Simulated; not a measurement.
## SrZn₂Te₃ (ordering on rocksalt) by several functionals

All numbers come from an electronic-structure code. No magnetic order. The prototype was imposed, so other structures may be more stable.

Structure: SrZn₂Te₃ as one 6-atom ordering (I4/mmm) on the rocksalt lattice, at its r2SCAN minimum. It is tetragonal, I4/mmm (No. 139); conventional cell a = 4.476 Å, c = 17.442 Å, 29.12 Å³ an atom. Sr has 6 Te at 3.15–3.17 Å; Te has 1 Zn at 2.64 Å and 1 Sr at 3.15 Å; Zn has 2 Te at 2.64–2.93 Å; Te has 2 Zn at 2.93 Å and 4 Sr at 3.17 Å.

```
CELL_PARAMETERS angstrom
-2.23808 2.23808 8.72077
2.23808 -2.23808 8.72077
2.23808 2.23808 -8.72077
ATOMIC_POSITIONS crystal
Sr 0.00000 0.00000 0.00000
Te 0.81960 0.81960 0.00000
Zn 0.33197 0.33197 0.00000
Te 0.18040 0.18040 0.00000
Zn 0.66803 0.66803 0.00000
Te 0.50000 0.50000 0.00000
```

Relaxed lattice by functional, symmetry kept:
```csv
functional,k mesh,a (Å),c (Å),volume (Å³/atom)
PBE,8×8×8,4.487,17.635,29.59
r2SCAN,8×8×8,4.476,17.442,29.12
```

Band edges at fixed r2SCAN geometry:

| level | k mesh | gap (eV) | kind | edges | least direct gap (eV) |
| --- | --- | --- | --- | --- | --- |
| PBE | 8×8×8 | none (overlap 0.17) | – | – | – |
| PBE+SOC | 8×8×8 | none (overlap 0.32) | – | – | – |
| r2SCAN | 8×8×8 | 0.05 | indirect | G–M (0.70) → Γ | 0.11 |
| HSE06 | 4×4×4 | 0.30 | indirect | G–M (0.70) → Γ | 0.37 |

All runs use a smearing of 0.02 eV.
Wave cutoffs: 420 eV, 500 eV (r2SCAN).
Points off the special ones are mesh points or PBE's searched band edges, reused at the other levels. Gaps under 0.1 eV (r2SCAN) can't be told from a closed one: the bands may be in normal order or already inverted, which a gap's size doesn't show.

With HSE06 the valence top lies at G–M (0.70 of the way from G) and the conduction bottom at Γ, 0.30 eV higher; the smallest vertical gap, at Γ, is 0.37 eV. With PBE+SOC the bands overlap by 0.32 eV (counted from 1, band 82 peaks at Γ–M (0.25 of the way from Γ) and band 83 bottoms out at Γ–X (0.90 of the way from Γ)): no gap.

The levels disagree on the kind of gap: indirect with r2SCAN, HSE06; no gap with PBE, PBE+SOC.

Only the levels marked +SOC include spin-orbit coupling.

Overlapping bands make a metal at that level, for which these meshes are coarse; small forces, stresses and energy differences are uncertain. A small overlap in a semilocal functional can be an artefact that a hybrid or GW lifts.
